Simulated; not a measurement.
Input of a run:

input.yaml

```yaml
crystal:
  lattice:
    - [2.60647773, 0.0, 0.0]
    - [0.0, 2.60647773, 0.0]
    - [0.0, 0.0, 2.60647773]
  atoms:
    - { symbol: Cr, position: [0.0, 0.0, 0.0], spin: 3.0 }
    - { symbol: "N", position: [0.5, 0.5, 0.5] }
hamiltonian:
  xc: pbe
  pseudopotentials: { kind: paw }
magnetization:
  spin_polarized: true
kpoints:
  mp_grid: { grid: [10, 10, 10] }
  band_path:
    path:
      - [[0.0, 0.0, 0.0], [0.0, 0.5, 0.0], [0.5, 0.5, 0.0], [0.0, 0.0, 0.0], [0.5, 0.5, 0.5], [0.0, 0.5, 0.0]]
      - [[0.5, 0.5, 0.0], [0.5, 0.5, 0.5]]
    npoints: 14
scf:
  occupations: { method: fermi_dirac, width: 0.05 }
  n_extra_bands: 6
output:
  forces: true
  stress: true
  eigenvalues: true
  fatbands: true
  write_density: true
  write_potential: true
  elf: true
  volumetric_format: npy
```

Potentials or basis: built-in PAW.

Run with:

```bash
$ dft run input.yaml --threads 2 --pin off --max-ram 5632MiB --backend cpu --events-out ev --progress --plain --runs-dir out
```

Task: Predict the net moment.

Result: 1.08 μB per cell.

Task: Predict the pressure.

Result: -27.1 GPa.

Levels at the corners of the path, in eV from the Fermi level:
Spin up:
| point | band 8 | band 9 | band 10 | band 11 | band 12 | band 13 |
| --- | --- | --- | --- | --- | --- | --- |
| Γ | -0.98 | -0.98 | -0.98 | 0.19 | 0.19 | 0.19 |
| X | -3.23 | -2.69 | 0.34 | 1.26 | 3.01 | 3.01 |
| M | -2.57 | -0.89 | -0.89 | -0.10 | 0.22 | 1.38 |
| Γ | -0.98 | -0.98 | -0.98 | 0.19 | 0.19 | 0.19 |
| R | -7.06 | 1.45 | 1.45 | 3.22 | 3.22 | 3.22 |
| X | -3.23 | -2.69 | 0.34 | 1.26 | 3.01 | 3.01 |
| M | -2.57 | -0.89 | -0.89 | -0.10 | 0.22 | 1.38 |
| R | -7.06 | 1.45 | 1.45 | 3.22 | 3.22 | 3.22 |
Spin down:
```tsv
point	band 7	band 8	band 9	band 10	band 11	band 12
Γ	-2.59	-1.27	-1.27	-1.27	1.68	1.68
X	-2.78	-2.78	-1.89	1.85	2.03	3.64
M	-5.49	-1.82	-0.15	0.50	0.50	1.08
Γ	-2.59	-1.27	-1.27	-1.27	1.68	1.68
R	-6.79	-6.79	2.42	2.42	4.09	4.09
X	-2.78	-2.78	-1.89	1.85	2.03	3.64
M	-5.49	-1.82	-0.15	0.50	0.50	1.08
R	-6.79	-6.79	2.42	2.42	4.09	4.09
```

Caveat: the pressure holds a Pulay correction of +0.5 GPa for the finite cutoff; a cell with one magnetic atom can't hold antiferromagnetic order, which such compounds often take.

Run time: the PBE band structure behind this (2 atoms in its input) took 4.6 s of wall time on 2 threads of Arm Neoverse N1, with a peak memory of 0.29 GiB. The host was shared with other jobs. The program was a development build.
